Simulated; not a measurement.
## Formation energy of BiPt in the zincblende structure

Level of theory: DFT, r²SCAN, scalar-relativistic, no spin polarisation; plane waves to 500 eV with PAW datasets, 10×10×10 k-mesh, Gaussian smearing of 0.05 eV; PAW files: the program's generated set soft_2.

The start was a prototype's sites filled with these elements. The Crystallography Open Database lists the compound in space group P63/mmc, so this is a trial structure.

It takes space group F-43m (No. 216, cubic). Conventional cell: a = 6.164 Å, b = 6.164 Å, c = 6.164 Å, α = 90.00°, β = 90.00°, γ = 90.00°. Pt (site symmetry -43m) is surrounded by 4 Bi at 2.67 Å. Bi (site symmetry -43m) is surrounded by 4 Pt at 2.67 Å. (Neighbours are counted to 15 % beyond the shortest distance.)

The elements were computed in their standard states with the same datasets, cutoff and functional. Absolute energies hang on the potentials; compare differences alone.

Energy of the relaxed cell (2 atoms, smearing extrapolated to zero): -24947.592 eV. Elements, in eV/atom: Pt -12536.783, Bi -12411.057.

What is the formation energy?

[-24947.592 − (1 × -12536.783 + 1 × -12411.057)] / 2 = 0.12 eV/atom, or 12 kJ per mole of atoms.

The value is for 0 K, without zero-point energy. A positive value means that this structure is unstable even against the elements at this level.

The calculation's cell holds 33 valence electrons, an odd number. Without magnetic order each band takes two, so one stays part-filled and the crystal must be a metal. (Only strong correlation, outside this picture, could make a Mott insulator of it.)

Spin–orbit coupling, which matters for such heavy elements, is left out.

Run time: the r2SCAN single point behind this (2 atoms in its input) took 70 s (wall time) on 2 threads of Arm Neoverse N1, with a peak memory of 0.55 GiB. Launch command: `dft run input.yaml --threads 2 --pin off --max-ram 2662MiB --backend cpu --events-out ev --progress --plain --runs-dir out`. The host was shared, so the time is rough. The program was a development build.
